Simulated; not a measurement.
# ZrAl₃: from a trial structure to a relaxed crystal

Theory: DFT PBE, scalar-relativistic, plane waves, PAW. Cutoff 420 eV, Γ-centred k mesh, Gaussian smearing, no spin polarisation in the final step.

ZrAl₃ was placed on the sites of a reported RuBr3 cell (P6_3/mcm, No. 193), with Zr in place of Ru, Al in place of Br, at a guessed volume.

```yaml
crystal:
  lattice:
    - [5.65194, 0.00000, 0.00000]
    - [-2.82597, 4.89473, 0.00000]
    - [0.00000, 0.00000, 5.10595]
  atoms:
    - { symbol: Zr, position: [0.00000, 0.00000, 0.00000] }
    - { symbol: Zr, position: [0.00000, 0.00000, 0.50000] }
    - { symbol: Al, position: [0.31150, 0.31150, 0.25000] }
    - { symbol: Al, position: [0.00000, 0.31150, 0.75000] }
    - { symbol: Al, position: [0.68850, 0.00000, 0.25000] }
    - { symbol: Al, position: [0.68850, 0.68850, 0.75000] }
    - { symbol: Al, position: [0.00000, 0.68850, 0.25000] }
    - { symbol: Al, position: [0.31150, 0.00000, 0.75000] }
```

Cell and atoms relax at zero pressure; the relaxation can't lower the symmetry of the start. After a coarse first stage the cell is made exact in the group found at 0.06 Å.

Energies over the elements count from the elements' standard structures at the same level, with no empirical corrections.

**Question.** Which crystal results?

**Answer.** It ends in P6/mmm (No. 191). Conventional cell: a = 5.383 Å, c = 2.919 Å. Zr has 2 Zr at 2.92 Å and 12 Al at 3.06 Å; around Al lie 4 Al at 2.69 Å, 2 Al at 2.92 Å and 4 Zr at 3.06 Å.

```xyz
4
Lattice="5.3833 0.0000 0.0000 -2.6916 4.6621 0.0000 0.0000 0.0000 2.9187" Properties=species:S:1:pos:R:3 pbc="T T T"
Zr    0.0000    0.0000    0.0000
Al    1.3458    2.3310    1.4594
Al   -1.3458    2.3310    1.4594
Al    2.6916    0.0000    1.4594
```

**Question.** What are its volume, energy, density and gap?

**Answer.** The volume per atom is 18.31 Å³ and the density is 3.90 g/cm³. The energy over the elements is -0.33 eV/atom and the gap on the 9×9×14 mesh is 0 eV (a metal).

The final run used a 9×9×14 mesh on its 4-atom cell and 0.10 eV smearing. For metals, differences of a few meV/atom aren't resolved. Symmetry constrained the relaxation, so the result can be a saddle point. The steps took roughly 90 core-seconds in all.